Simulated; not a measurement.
## NbPS, a known structure type with other elements, at an estimated volume

```
Nb P S
1.0
     0.00000    0.00000    4.65333
     3.34160    0.00000    0.00000
     1.67080    5.95059   -2.32667
Nb P S
2 2 2
Direct
  0.61880 0.88120 0.23760
  0.38120 0.11880 0.76240
  0.22100 0.50000 0.00000
  0.77900 0.50000 0.00000
  0.21100 0.78900 0.42200
  0.78900 0.21100 0.57800
```

Method: PBE, with U_eff = 3.87 eV on Nb d (all-electron-ortho-atomic projectors), spin-orbit coupling; PAW, plane waves to 420 eV, 6×6×6 Γ-centred mesh, fermi-dirac occupations (width 0.1 eV), atoms fixed.

The state carries no moments; the state need not be the lowest.

- At the Fermi level: It is a metal, with about 1.7 states/eV a cell as the mean within 0.25 eV of the Fermi level, mostly Nb d (57 %) and S p (19 %).
- Stress: The pressure is 12.1 GPa (compression positive), so with the atoms held at these fractions the cell would first expand; the forces are large, so a full relaxation may end otherwise. The principal stresses 8.9, 12.8, 14.7 GPa differ, so its shape would change too.
- Charges: Bader charges in e: Nb +1.56, P -0.67, S -0.89. In the mean Nb gives up most and S takes most.
- Forces: The largest is on P4 (and as large on other atoms): 1.54 eV/Å, components (0.00, 0.00, -1.54). It makes 180° with the line to a nearest neighbour, P3 at 2.06 Å, pointing away from it.

Origin: a known structure type with other elements, at an estimated volume, so it need not be a known compound. Caveats: started without moments under time reversal, so no moment could form; the k mesh is coarse if the cell is a metal; atoms or cell far from equilibrium.

Time and hardware: the run behind this (6 atoms in its input) needed 3.8 min of wall time on 2 threads (processor not recorded). The program was a development build.
